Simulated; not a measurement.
# MgBe₂Te₃: competing structures

Level of theory: DFT PBE, scalar-relativistic, plane waves, PAW. All cells share a 420 eV cutoff and Γ-centred k meshes spaced at most about 0.3 Å⁻¹ (about 0.25 or finer for metals, 2π included). No spin polarisation.

Energies over the elements count from the elements' standard structures at the same level, with no fitted energy shifts.

Temperature and zero-point effects are left out. Only the structures computed here compete, so a lower one can exist. No dispersion correction is applied, so the spacing and binding between layers, chains or molecules are poorly described (P4mm at 27.2 Å³/atom), and this can change margins and order among such cells. Spin–orbit coupling, which can matter for Te, is left out. Kohn–Sham gaps at this level usually fall short of measured ones. The missing spin–orbit coupling can work the other way here. The reference form of Te is held partly by dispersion forces, which this level lacks.

Invented guesses were relaxed alike, and ends that match in structure were merged. ΔE counts from the first row. Coordination counts Te atoms around Be and Mg (those within 1.25 times the shortest such distance or 1.15 times the sum of covalent radii; a plus sign parts nearer from farther groups; the shortest distance is added where it is long for a bond; a slash parts the counts of unlike sites). The ends were matched against large subsets of the Crystallography Open Database and the Materials Project, so a missing match doesn't prove that a structure is unreported.

| # | reached from | type and space group | atoms | Å³/atom | coordination | ΔE (meV/atom) | gap on mesh (eV) | in databases |
| --- | --- | --- | --- | --- | --- | --- | --- | --- |
| 1 | a relaxed cell, shaken at random and relaxed again | Cm (No. 8) | 12 | 26.2 | Mg 5, Be 3/4 | 0 | 1.04 | no match |
| 2 | Ti3NbAl2 type (P-3m1) | P-3m1 (No. 164) | 6 | 25.4 | Mg 6, Be 1+3 | 279 | 0.00 | no match |
| 3 | Dy2CuAg3 type (P4mm) | P4mm (No. 99) | 6 | 27.2 | Mg 5, Be 1+4/5 | 361 | 0.00 | no match |
| 4 | Zr2P3S type (P4mm) | P4mm (No. 99) | 6 | 26.5 | Mg 4 from 3.3 Å, Be 4/5 | 541 | 0.00 | no match |
| 5 | ErCo3Ge2 type (P6mm) | P6mm (No. 183) | 6 | 28.4 | Mg 6 from 3.9 Å, Be 3 | 744 | 0.00 | no match |
| 6 | random cell | P6/mmm (No. 191) | 6 | 30.1 | Mg 12 from 4.3 Å, Be 3 | 786 | 0.00 | no match |
| 7 | ErB2Ru3 type (P6/mmm) | P6/mmm (No. 191) | 6 | 25.3 | Mg 12 from 4.0 Å, Be 6 | 805 | 0.00 | no match |

The lowest: Space group Cm (No. 8), monoclinic, a = 19.487 Å, b = 4.107 Å, c = 8.033 Å, β = 101.9°. Mg on its first site has 5 Te at 2.84–3.01 Å; Mg on its second site is surrounded by 5 Te at 2.84–3.02 Å; Be on its first site has 4 Te at 2.42–2.50 Å; Be on its second site has 4 Te at 2.44–2.52 Å; Te on its first site is surrounded by 2 Be at 2.42–2.44 Å and 2 Mg at 2.87 Å; 7 more sites not described. Its energy over the elements is −0.440 eV/atom. Whether it is stable depends on the other phases of the system, which aren't compared here. An observed structure of this formula, if there is one, may be missing.

```yaml
crystal:
  lattice:
    - [9.74342, -2.05334, 0.00000]
    - [9.74342, 2.05334, 0.00000]
    - [-1.65262, 0.00000, 7.86120]
  atoms:
    - { symbol: Mg, position: [0.92040, 0.92040, 0.87892] }
    - { symbol: Mg, position: [0.91993, 0.91993, 0.33498] }
    - { symbol: Be, position: [0.24235, 0.24235, 0.51783] }
    - { symbol: Be, position: [0.24616, 0.24616, 0.01785] }
    - { symbol: Be, position: [0.60676, 0.60676, 0.19812] }
    - { symbol: Be, position: [0.58830, 0.58830, 0.69123] }
    - { symbol: Te, position: [0.31546, 0.31546, 0.30802] }
    - { symbol: Te, position: [0.31653, 0.31653, 0.79926] }
    - { symbol: Te, position: [0.48435, 0.48435, 0.13863] }
    - { symbol: Te, position: [0.01537, 0.01537, 0.65466] }
    - { symbol: Te, position: [0.66781, 0.66781, 0.48584] }
    - { symbol: Te, position: [0.66990, 0.66990, 0.97466] }
```

The second: Space group P-3m1 (No. 164), trigonal, a = 4.170 Å, c = 10.116 Å. Around Mg lie 6 Te at 2.90 Å; Be is surrounded by 1 Te at 2.26 Å and 3 Te at 2.68 Å; Te on a site of symmetry 3m is surrounded by 1 Be at 2.26 Å and 3 Mg at 2.90 Å; Te on a site of symmetry -3m has 6 Be at 2.68 Å. Counting Te atoms around Be and Mg, the first has Mg 5, Be 3/4 and the second has Mg 6, Be 1+3. Shaken at random and relaxed again, row 2 falls into row 1, 279 meV/atom lower, so it is a saddle point or a shallow minimum. Cells without such a test can be saddle points.

```
Mg Be Te
1.0
     4.17016    0.00000    0.00000
    -2.08508    3.61146    0.00000
     0.00000    0.00000   10.11599
Mg Be Te
1 2 3
Cartesian
  0.0000 0.0000 5.0580
  0.0000 2.4076 8.9302
  2.0851 1.2038 1.1858
  0.0000 2.4076 6.6681
  2.0851 1.2038 3.4479
  0.0000 0.0000 0.0000
```

Some structure types and database cells were kept out of the candidates from the start, so a known form may be missing.
